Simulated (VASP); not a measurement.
Wanted: the native input for a VASP 6.6.1 run.

```
Task                   : single point
Functional             : PBE
Potentials or basis    : VASP PAW PBE potentials, release 64 (Zn, P, Si)
Cutoff                 : 520 eV
k mesh                 : 8 × 8 × 6
Occupations            : fermi-dirac, width 0.02 eV
Spin                   : no spin polarisation
Dipole correction      : no
Further INCAR settings : ALGO = Normal; EDIFF = 1e-06; NBANDS = 21
```

The structure of ZnSiP2 lies in POSCAR:

```
ZnSiP2
1.0
    3.6474010805      0.0000000000      0.0000000000
    0.0000000000      3.6474010805      0.0000000000
    0.0000000000      0.0000000000      5.4479816534
Zn P Si
1 2 1
Direct
    0.0000000000      0.0000000000      0.0000000000
    0.0000000000      0.5000000000      0.2577844243
    0.5000000000      0.0000000000      0.7422155757
    0.5000000000      0.5000000000      0.5000000000
```

The cell was built by a generator and needn't be a form met in nature.

The cell isn't the ideal one: biaxial_xy strain -2.0%.

One way to write it, as run:

INCAR

```
ALGO = Normal ; EDIFF = 1E-6
ENCUT = 520 ; GGA = PE
ISIF = 2 ; ISMEAR = -1
LASPH = T ; LCHARG = F
LREAL = F ; LWAVE = F
NBANDS = 21 ; NELM = 100
PREC = Accurate ; SIGMA = 0.02
```

KPOINTS

```
k-points
0
Gamma
  8 8 6
```

Potentials or basis: VASP PAW PBE potentials, release 64 (Zn, P, Si).

Launch:

```console
$ cat potpaw_PBE.64/Zn/POTCAR potpaw_PBE.64/P/POTCAR potpaw_PBE.64/Si/POTCAR > POTCAR
$ mpirun -np 1 vasp_std > vasp.out
```

Results of the run:

| Quantity | Value |
| --- | --- |
| Pressure | 6.2 GPa |
| Largest force | 0.023 eV/Å |
| Band gap on the k mesh | 0.78 eV, indirect (least direct gap 0.81 eV) |

It took 48 s on 1 thread of Intel(R) Xeon(R) Platinum 8488C (Sapphire Rapids) (shared host), peak memory 0.23 GiB.
